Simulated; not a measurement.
# Which functional gives which lattice for YbAs?

Starting cell:

```yaml
crystal:
  lattice:
    - [0.00000, 2.84900, 2.84900]
    - [2.84900, 0.00000, 2.84900]
    - [2.84900, 2.84900, 0.00000]
  atoms:
    - { symbol: Yb, position: [0.50000, 0.50000, 0.50000] }
    - { symbol: As, position: [0.00000, 0.00000, 0.00000] }
```

Plane waves and PAW, scalar-relativistic (no spin–orbit coupling), 8×8×8 k-mesh. Spin-polarised, with starting moments of only 0.05 μB, left from an earlier run whose moments had collapsed. In the setting of the table the starting cell (space group Fm-3m) has 4.029 × 4.029 × 4.029 Å, angles 60.0 / 60.0 / 60.0°. Each functional was followed to zero pressure by scaling the cell, shape and atoms held, then fitted over four more volumes within ±4 % of it.

Order the functionals by equilibrium volume, smallest first.
A. r2SCAN + D3(BJ)-ATM +U (Yb: 4.0 eV)
B. PBE + D3(BJ)-ATM +U (Yb: 6.0 eV)
C. LDA +U (Yb: 6.0 eV)
D. r2SCAN +U (Yb: 4.0 eV)
E. revPBE +U (Yb: 6.0 eV)

C (23.26 Å³/atom), A (24.39 Å³/atom), B (24.63 Å³/atom), D (24.79 Å³/atom), E (26.66 Å³/atom).

What are the cells and stiffnesses?


```tsv
functional	V0 (Å³/atom)	cell	B0 (GPa)	B′ from the pressures	gap on the mesh	largest moment in an atom's sphere (μB)	cutoff (eV)
r2SCAN + D3(BJ)-ATM +U (Yb: 4.0 eV)	24.39	4.102 × 4.102 × 4.102 Å, angles 60.0 / 60.0 / 60.0°	60	4.2	zero (metallic on this mesh)	none	500
LDA +U (Yb: 6.0 eV)	23.26	4.037 × 4.037 × 4.037 Å, angles 60.0 / 60.0 / 60.0°	61	4.3	zero (metallic on this mesh)	none	420
r2SCAN +U (Yb: 4.0 eV)	24.79	4.124 × 4.124 × 4.124 Å, angles 60.0 / 60.0 / 60.0°	58	4.3	zero (metallic on this mesh)	none	500
revPBE +U (Yb: 6.0 eV)	26.66	4.225 × 4.225 × 4.225 Å, angles 60.0 / 60.0 / 60.0°	43	4.4	zero (metallic on this mesh)	none	420
PBE + D3(BJ)-ATM +U (Yb: 6.0 eV)	24.63	4.116 × 4.116 × 4.116 Å, angles 60.0 / 60.0 / 60.0°	53	4.3	zero (metallic on this mesh)	none	420
```

The volumes span 14.6 %, from LDA +U (Yb: 6.0 eV) to revPBE +U (Yb: 6.0 eV). The stiffness doesn't follow the volume steadily: stiffest LDA +U (Yb: 6.0 eV) (61 GPa at 23.26 Å³/atom), softest revPBE +U (Yb: 6.0 eV) (43 GPa at 26.66 Å³/atom), yet r2SCAN +U (Yb: 4.0 eV) is stiffer than PBE + D3(BJ)-ATM +U (Yb: 6.0 eV) in a larger cell (58 against 53 GPa). All end without moments, so cell, stiffness and gap are those of the non-magnetic state; with so small a start a magnetic state isn't ruled out. Adding D3(BJ)-ATM to r2SCAN pulls the cell in by 1.6 %.

Caveats: a U of this size tends to overlocalise the f shell of a metal, pnictide, chalcogenide or intermetallic, and against measured cells it swells many of them by about a tenth in volume; filled bands differ between k-points; not tested for a lower state; state of the open shells carried from another run.

Points behind the fit for PBE + D3(BJ)-ATM +U (Yb: 6.0 eV):

```tsv
V (Å³/atom)	E − Emin (meV/atom)	P (GPa)
23.660	6.87	2.35
24.153	1.60	1.10
24.646	0.00	-0.02
25.139	1.66	-1.04
25.632	6.28	-1.94
```

Time and hardware: 32 of the runs behind this (inputs of 2 atoms) took 1.5 to 12 s of wall time each (median 3.2 s), on 4 threads of Arm Neoverse V2. Of these: LDA+U single point (6 runs), 1.9 to 2.8 s each; revPBE+U single point (6 runs), 1.9 to 3.4 s each; PBE+U single point (2 runs), 2 to 6 s each; r2SCAN+U single point (6 runs), 5.5 to 12 s each. Launch command: `dft run input.yaml --threads 4 --pin off --max-ram 6144MiB --backend cpu --events-out ev --progress --plain --runs-dir out`. The times give a sense of scale, and aren't a controlled comparison. The hosts were shared, and the program was a development build.
